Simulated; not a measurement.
Two states of TiO

```
Ti O
1.0
     2.25775    2.25775    0.00000
    -2.25775    2.25775    0.00000
     0.00000    0.00000    4.51550
Ti O
2 2
Direct
  0.00000 0.00000 0.00000
  0.50000 0.50000 0.50000
  0.00000 0.00000 0.50000
  0.50000 0.50000 0.00000
```

The numbers come from plane-wave PAW DFT: r2SCAN, 500 eV, 7×7×5 Γ-centred k points, fermi-dirac occupations (width 0.0358 eV). Nothing was relaxed.

State A: no moments (collinear spin). State B: Ti1 up, Ti2 down (collinear spin).

**Question.** Which state is lower, and how do they differ?

**Answer.** State B is lower by 71.5 meV an atom at zero smearing; in free energy at this smearing B lies -72.1 meV an atom from A.

```
state  free energy (meV/atom)  largest moment in a small sphere (μB)  net moment (μB/cell)  gap on mesh (eV)  pressure (GPa)  largest force (eV/Å)
    A                    72.1                                   0.00                  0.00             metal           -29.2                  0.00
    B                     0.0                                   1.06                  0.00             metal           -22.0                  0.00
```

Origin: a known structure type with other elements, at an estimated volume, so it need not be a known compound. Caveats: atoms or cell far from equilibrium; correlation that this level lacks may open a gap in such a compound.

Of two timed runs behind this (inputs of 4 atoms), the shorter took 34 s of wall time and the longer 45 s, on one thread (processor not recorded). The program was a development build.
